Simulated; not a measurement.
## Relativity in PtS

```
CELL_PARAMETERS angstrom
0.00000 2.70742 2.70742
2.70742 0.00000 2.70742
2.70742 2.70742 0.00000
ATOMIC_POSITIONS crystal
Pt 0.00000 0.00000 0.00000
S 0.25000 0.25000 0.25000
```

Atom numbers follow the list: Pt1, S2.

The cell was built from the zincblende type and relaxed in the same program, and has space group F-43m; it needn't be a known or the stable phase.

One fixed cell is solved with PBE by full-potential LAPW under different relativistic treatments. Pressure is positive in compression.

Settings: a Γ-centred 12×12×12 k mesh, Fermi–Dirac smearing of 0.03 eV, basis error target 0.5 meV/atom, no spin polarisation.

```csv
setting,P (GPa)
scalar-relativistic,0.08
non-relativistic,14.72
with spin–orbit coupling,?
"scalar-relativistic, point nuclei",0.06
"scalar-relativistic, inner shells corrected to Dirac",?
```

Problem. Give the missing entry: row "scalar-relativistic, inner shells corrected to Dirac", column "P (GPa)".

Solution. 0.14.

Problem. What belongs in the row "with spin–orbit coupling", column "P (GPa)"?

Solution. 0.24.

Time and hardware: 5 timed runs behind this (inputs of 2 atoms) took 35 s to 4.6 min of wall time each (median 44 s), on one thread (processor not recorded). The program was a development build.
